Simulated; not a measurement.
## SnGe: from a guess to a relaxed structure

The calculation used an electronic-structure code, DFT PBE, scalar-relativistic, plane waves, PAW. Cutoff 420 eV, Gaussian smearing, Γ-centred meshes. Cell and atoms relax first on a coarse mesh, the cell is then made exact in the group found at 0.06 to 0.08 Å, and last on a converged mesh; the steps can't lower the symmetry of their start. No spin polarisation.

A trial structure of SnGe was built thus: species swapped into a database cell of ReSi (P2_13, No. 198), with Sn on the Si sites and Ge on the Re sites. The dimensions are guesses.

```xyz
8
Lattice="5.4365 0.0000 0.0000 0.0000 5.4365 0.0000 0.0000 0.0000 5.4365" Properties=species:S:1:pos:R:3 pbc="T T T"
Sn    1.8484    1.8484    1.8484
Sn    0.8698    3.5881    4.5667
Sn    4.5667    0.8698    3.5881
Sn    3.5881    4.5667    0.8698
Ge    3.4794    3.4794    3.4794
Ge    4.6754    1.9572    0.7611
Ge    0.7611    4.6754    1.9572
Ge    1.9572    0.7611    4.6754
```

Formation energies are uncorrected and refer to the elements' standard structures at the same level. The references include grey tin.

Problem. Describe the relaxed structure.

Solution. The symmetry stays P2_13 (No. 198). The volume per atom grows by 20.9 %, from 20.1 to 24.3 Å³. The shortest distance goes from 2.82 Å (Sn–Ge) to 2.91 Å (Sn–Ge). Conventional cell: a = 5.792 Å. Around Sn lie 6 Ge at 2.91–2.92 Å; Ge is surrounded by 6 Sn at 2.91–2.92 Å.

```
CELL_PARAMETERS angstrom
5.79183 0.00000 0.00000
0.00000 5.79183 0.00000
0.00000 0.00000 5.79183
ATOMIC_POSITIONS crystal
Sn 0.27842 0.27842 0.27842
Sn 0.22158 0.72158 0.77842
Sn 0.77842 0.22158 0.72158
Sn 0.72158 0.77842 0.22158
Ge 0.72031 0.72031 0.72031
Ge 0.77969 0.27969 0.22031
Ge 0.22031 0.77969 0.27969
Ge 0.27969 0.22031 0.77969
```

Problem. How does it come out in energy, and is it a metal?

Solution.

| Item | Value |
| --- | --- |
| Energy over the elements | +0.18 eV/atom |
| Gap on the 6×6×6 mesh of the 8-atom cell | 0 eV (a metal) |

It can't be a ground state, since the elements alone are lower.

The last run used Gaussian smearing of 0.10 eV. Symmetry constrained the relaxation, so the result can be a saddle point. Another cell of the same search, in R-3m, lies 159 meV/atom lower, so this cell isn't the stable form at this level.

Cost: 3 of the runs behind this (PBE cell relaxation; inputs of 4 to 8 atoms) took 28 s to 3.7 min of wall time each, on one thread of Intel Xeon at 2.7 GHz. Launch command: `dft run input.yaml --threads 1 --pin off --max-ram 2560MiB --backend cpu --events-out ev --progress --plain --runs-dir out`. The hosts were shared with other jobs. The program was a development build.
